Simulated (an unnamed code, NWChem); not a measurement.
# Errors in the dipole moment

10 molecules; the dipole moment in D, computed less measured. Shapes, held fixed at every level: PBE0-D4/def2-TZVP. No vibrational averaging. Dipoles are compared by magnitude; molecules under 1 D, whose direction can flip, are left out. Programs: unnamed code, NWChem 7.3.0. Measured values: NIST CCCBDB.

Levels: A = HF/def2-SVP; B = PBE-D4/def2-TZVPP; C = B3LYP/6-31G* (Cartesian functions).

```json
{"molecule": "CHFO (formyl fluoride)", "measured": "2.02", "A": "+0.44", "B": "-0.07", "C": "-0.05"}
{"molecule": "PF3 (phosphorus trifluoride)", "measured": "1.03", "A": "+0.52", "B": "-0.19", "C": "-0.05"}
{"molecule": "CH3Br (bromomethane)", "measured": "1.81", "A": "+0.27", "B": "+0.02", "C": "+0.20"}
{"molecule": "CH3Cl (SMILES CCl)", "measured": "1.87", "A": "+0.22", "B": "-0.05", "C": "+0.14"}
{"molecule": "CH3N (methanimine)", "measured": "2.00", "A": "+0.20", "B": "-0.11", "C": "-0.05"}
{"molecule": "SiH3Cl (chlorosilane)", "measured": "1.31", "A": "+0.26", "B": "-0.15", "C": "+0.37"}
{"molecule": "C2H4F2 (1,1-difluoroethane)", "measured": "2.27", "A": "+0.25", "B": "-0.22", "C": "-0.34"}
{"molecule": "C2H5F (SMILES CCF)", "measured": "1.96", "A": "+0.20", "B": "-0.21", "C": "-0.26"}
{"molecule": "C2H6S (dimethyl sulfide)", "measured": "1.50", "A": "+0.16", "B": "+0.01", "C": "+0.20"}
{"molecule": "C3H6O (acetone)", "measured": "2.88", "A": "+0.40", "B": "-0.02", "C": "-0.09"}
```

Q: Which level does best on this set, which worst, and which err to one side?

A: 
| level | kind | mean error | mean absolute error | worst case |
| --- | --- | --- | --- | --- |
| HF/def2-SVP | Hartree–Fock | +0.292 | 0.292 | PF3 |
| PBE-D4/def2-TZVPP | GGA | -0.099 | 0.105 | C2H4F2 |
| B3LYP/6-31G* (Cartesian functions) | global hybrid | +0.007 | 0.175 | SiH3Cl |

On this set PBE-D4/def2-TZVPP has the smallest mean absolute error and HF/def2-SVP the largest. HF/def2-SVP is too high in 10 of 10; PBE-D4/def2-TZVPP is too low in 8 of 10. Relativity is left out for Br. The set is small.

The near-zero mean error of B3LYP/6-31G* reflects cancellation, not accuracy. Its errors split by the atom at the negative end of the dipole: positive for chlorine, bromine and sulfur, negative for fluorine, oxygen and nitrogen, without exception in this set. The small basis is a likely contributor, since it has no diffuse functions for compact, electron-rich atoms such as fluorine and only a single polarization set for the softer, more polarizable heavier ones.

The uniform overshoot of Hartree–Fock is the familiar result of neglecting electron correlation, which normally shifts some density back from the electronegative atom and makes polar bonds less ionic. It is largest in PF3, where the bond moments and the opposing phosphorus lone pair partly cancel, so a modest error in either can weigh heavily on the small net dipole.

Because functional and basis change together, the lead of PBE-D4 over B3LYP ranks these particular combinations and doesn't show that a GGA describes charge distributions better than a global hybrid.

Wall time of the runs: PBE-D4/def2-TZVPP single point in the unnamed code (10 runs, 4 to 10 atoms), 0.5 to 2.9 s each on 2 to 4 threads; PBE0-D4/def2-TZVP vibrational analysis in the unnamed code (10 runs, 4 to 10 atoms), 5.5 s to 2.3 min each on 2 to 4 threads. They ran on various AMD EPYC, Arm Neoverse and Intel Xeon processors (where recorded). Some hosts were shared, so the times are rough. The unnamed code was a development build.
